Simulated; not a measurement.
Input

```yaml
crystal:
  lattice:
    - [2.288034014, 1.3209970539, 4.4946584167]
    - [-2.288034014, 1.3209970539, 4.4946584167]
    - [0.0, -2.6419941078, 4.4946584167]
  atoms:
    - { symbol: Bi, position: [0.2259327492, 0.2259327492, 0.2259327492] }
    - { symbol: Bi, position: [0.7740672508, 0.7740672508, 0.7740672508] }
hamiltonian:
  xc: blyp
  pseudopotentials:
    kind: paw
    paw:
      Bi: "pseudopotentials/Bi.paw"
basis:
  ecutwfc: 420
  fft_grid_basis: typed
kpoints:
  mp_grid: { grid: [13, 13, 13], shift: [0, 0, 0] }
magnetization:
  spin_polarized: false
scf:
  occupations: { method: fermi_dirac, width: 0.1 }
output:
  stress: true
```

and its output:

```
Engine: dft, aarch64-unknown-linux-gnu
Pseudopotentials: kind: paw
Pseudopotential: Bi, paw, valence charge 15, recommended cutoff 420 eV (normal) 
Functional definition: BLYP
  parameter beta = 0.0042
  parameter a = 0.04918
  parameter b = 0.132
  parameter c = 0.2533
  parameter d = 0.349
  exchange = b88_x(beta = beta)
  correlation = lyp_c(a = a, b = b, c = c, d = d)
Crystal: 2 atoms, lattice volume = 81.510 Å³
Basis set: ecut = 420 eV, 1599 PW (Γ), exchange–correlation on 72×72×72 points (8 copies of the dense FFT grid, shifted against one another)
Bands: 19, of which v1, the nominal top of the filled ones, is band 15 counted from 1 (14 counted from 0)
Symmetry: 12 space group operations
Space group: R-3m (ITA 166), of the structure as read, at distance tolerance 4.3e-5 Å
k-points: 231 of 2197
Non-local potential: Bi, projectors of the file, l = 0: 2, l = 1: 2, l = 2: 2, l = 3: 2
PAW form: soft (Blöchl's): semilocal exchange-correlation on the pseudo side does not see the compensation charge
PAW frozen core: Bi, regenerated for the run's functional, and the local potential with it (the file was generated under x = pbe(κ = 0.804, μ = 0.2195149727645171), c = pbe(β = 0.06672455060314922))
PAW one-centre angular grid: Bi, 590 points (default); XC on 64 Gauss nodes
Initial density: superposition of atomic densities (neutral atoms: chi_scale 0, normalization atom), corrected by the library's trained network
Initial wavefunctions: pseudopotential atomic-orbital guess
Functional: x = b88, c = lyp
SCF iter   1: F=—  HF=-24850.698697 eV  |F-HF|=—  |Δ(HF+E_count)|=         —  Δρ=3.99e-3  dr2=1.13e-2  ethr=1.77e-3  ⟨swp⟩=6.1  Hψ=22346  notcnv=0
SCF iter   2: F=—  HF=-24850.697112 eV  |F-HF|=—  |Δ(HF+E_count)|=   1.59e-3  Δρ=2.30e-3  dr2=4.96e-3  ethr=3.75e-5  ⟨swp⟩=1.5  Hψ=6712  notcnv=0
SCF iter   3: F=—  HF=-24850.696058 eV  |F-HF|=—  |Δ(HF+E_count)|=   1.05e-3  Δρ=5.20e-4  dr2=5.50e-4  ethr=1.65e-5  ⟨swp⟩=2.0  Hψ=5439  notcnv=0
SCF iter   4: F=—  HF=-24850.696050 eV  |F-HF|=—  |Δ(HF+E_count)|=   8.03e-6  Δρ=1.37e-4  dr2=2.73e-5  ethr=1.83e-6  ⟨swp⟩=2.5  Hψ=6693  notcnv=0
SCF iter   5: F=—  HF=-24850.696061 eV  |F-HF|=—  |Δ(HF+E_count)|=   1.15e-5  Δρ=6.31e-5  dr2=5.25e-6  ethr=9.09e-8  ⟨swp⟩=2.8  Hψ=7755  notcnv=0
SCF iter   6: F=—  HF=-24850.696069 eV  |F-HF|=—  |Δ(HF+E_count)|=   7.26e-6  Δρ=2.02e-5  dr2=6.80e-7  ethr=1.75e-8  ⟨swp⟩=2.0  Hψ=5393  notcnv=0
SCF iter   7: F=-24850.696069 eV  HF=-24850.696069 eV  |F-HF|=3.64e-8  |Δ(HF+E_count)|=   6.95e-7  Δρ=5.95e-6  dr2=7.76e-8  ethr=3.33e-10  ⟨swp⟩=5.3  Hψ=16957  notcnv=0
SCF 1 converged in 7 iterations: F = -24850.696069 eV  dr2 = 7.76e-8
SCF converged after 7 iterations
Free energy (F): -24850.696069 eV
Harris-Foulkes:  -24850.696069 eV  (|F-HF|=3.64e-8)
Internal energy: -24850.685809 eV  (E = F + TS)
E sigma→0 (E₀):  -24850.690939 eV
Entropy (-TS):   -0.010261 eV (-5.130 meV/atom)
Fermi energy:    8.336381 eV
--- Per-component energies (eV) ---
  E_band       = -258.989670
  E_kinetic    = 605.905304
  E_local      = -3382.111542  (includes V_loc(G=0)·N_el)
  E_nonlocal   = 1111.296081
  E_hartree    = 1126.530068
  E_xc         = -297.308863
  E_vxc        = -281.893125  (∫ρ·V_xc dr)
  E_paw        = -21387.474910  (= ΣΔE_a)
  E_vpaw       = -565.246538  (= ΣTr[D̂ρ^β])
  E_aug_tail   = -0.001033  (compensation charges beyond the density's cutoff)
  E_ewald      = -2627.351146
  E_core_change = -0.169766  (= ΣΔE_core)
  E_smearing   = -0.010261  (= −TS)
  E_closure    = -0.000000  (closes the sum)
  Σ components = -24850.696069   (vs F -24850.696069, Δ=0.00e0)
--- Stress (GPa, compression-positive) ---
        1.541914       0.000000       0.000000
        0.000000       1.541914      -0.000000
        0.000000       0.000000       1.205755
  P = ⅓ Tr σ = 1.4299 GPa (14.299 kbar)
```

A run of the BLYP equation of state behind this (2 atoms in its input) took 8.6 s of wall time on 4 threads (processor not recorded). The program was a development build.
